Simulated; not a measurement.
Structure: Cd2TeSe, ordered on the zincblende lattice (P-4m2) with 4 atoms a cell, at its r2SCAN minimum. The symmetry is P-4m2 (No. 115, tetragonal); conventional cell a = 4.496 Å, c = 6.323 Å, 31.95 Å³ an atom. Se is surrounded by 4 Cd at 2.68 Å; Cd is surrounded by 2 Se at 2.68 Å and 2 Te at 2.81 Å; Te is surrounded by 4 Cd at 2.81 Å.

```cif
data_structure
_symmetry_space_group_name_H-M 'P-4m2'
_symmetry_Int_Tables_number 115
_cell_length_a 4.4961
_cell_length_b 4.4961
_cell_length_c 6.3229
_cell_angle_alpha 90.000
_cell_angle_beta 90.000
_cell_angle_gamma 90.000
_cell_volume 127.82
loop_
_atom_site_label
_atom_site_type_symbol
_atom_site_symmetry_multiplicity
_atom_site_Wyckoff_symbol
_atom_site_fract_x
_atom_site_fract_y
_atom_site_fract_z
_atom_site_occupancy
Se1 Se 1 a 0.00000 0.00000 0.00000 1
Cd1 Cd 2 g 0.00000 0.50000 0.76783 1
Te1 Te 1 c 0.50000 0.50000 0.50000 1
```

4 runs of the program on this cell differ in the functional (and in the settings that go with it). Levels are in eV from each run's valence top; v1 is the last filled band, c1 the first empty one.

Run A, mean stress +1.2 GPa (compression positive):

| point | v4 | v3 | v2 | v1 | c1 | c2 |
| --- | --- | --- | --- | --- | --- | --- |
| Γ | -1.89 | -0.07 | 0.00 | 0.00 | 0.46 | 2.96 |
| X | -2.04 | -2.02 | -1.19 | -0.44 | 3.01 | 3.57 |
| M | -1.99 | -1.79 | -1.79 | -1.61 | 2.76 | 2.94 |
| Z | -1.43 | -1.43 | -0.70 | -0.70 | 2.95 | 3.03 |

Run B, mean stress +0.2 GPa (compression positive):

| point | v4 | v3 | v2 | v1 | c1 | c2 |
| --- | --- | --- | --- | --- | --- | --- |
| Γ | -2.06 | -0.08 | 0.00 | 0.00 | 1.32 | 3.69 |
| X | -2.22 | -2.14 | -1.31 | -0.45 | 3.96 | 4.55 |
| M | -2.18 | -1.93 | -1.93 | -1.71 | 3.46 | 3.66 |
| Z | -1.56 | -1.56 | -0.73 | -0.73 | 3.81 | 3.99 |

Run C, mean stress +0.1 GPa (compression positive):

| point | v4 | v3 | v2 | v1 | c1 | c2 |
| --- | --- | --- | --- | --- | --- | --- |
| Γ | -2.10 | -0.07 | 0.00 | 0.00 | 1.93 | 4.34 |
| X | -2.27 | -2.19 | -1.34 | -0.47 | 4.65 | 5.24 |
| M | -2.23 | -1.97 | -1.97 | -1.74 | 4.11 | 4.31 |
| Z | -1.59 | -1.59 | -0.76 | -0.76 | 4.48 | 4.69 |

Run D, mean stress 0.0 GPa (compression positive):

| point | v4 | v3 | v2 | v1 | c1 | c2 |
| --- | --- | --- | --- | --- | --- | --- |
| Γ | -1.94 | -0.08 | 0.00 | 0.00 | 0.92 | 3.27 |
| X | -2.08 | -2.05 | -1.22 | -0.43 | 3.44 | 4.05 |
| M | -2.03 | -1.83 | -1.83 | -1.65 | 3.05 | 3.23 |
| Z | -1.46 | -1.46 | -0.70 | -0.70 | 3.33 | 3.45 |

Q: Match the runs to PBE, r2SCAN, HSE06, PBE0.

A: A is PBE, B is HSE06, C is PBE0, D is r2SCAN. In order of the gap: PBE 0.46, r2SCAN 0.92, HSE06 1.32, PBE0 1.93 eV.

No spin polarisation. The prototype was imposed, so other structures may be more stable.

Spin-orbit coupling is left out, which matters wherever the heavy atoms make up the band edges.

The program warns that its thresholds are loose for a hybrid's stress.

The meshes of the hybrids are coarse, so their gaps aren't converged to the digits shown.

Wall time of the runs with 4 atoms in the input: PBE band structure, 8.5 s; r2SCAN single point, 11 s; PBE relaxation, 22 s; r2SCAN relaxation, 34 s; PBE0 single point, 1.8 min; HSE06 single point, 1.9 min. They ran on 2 threads (processor not recorded). Each time covers all that its run computed. The program was a development build.
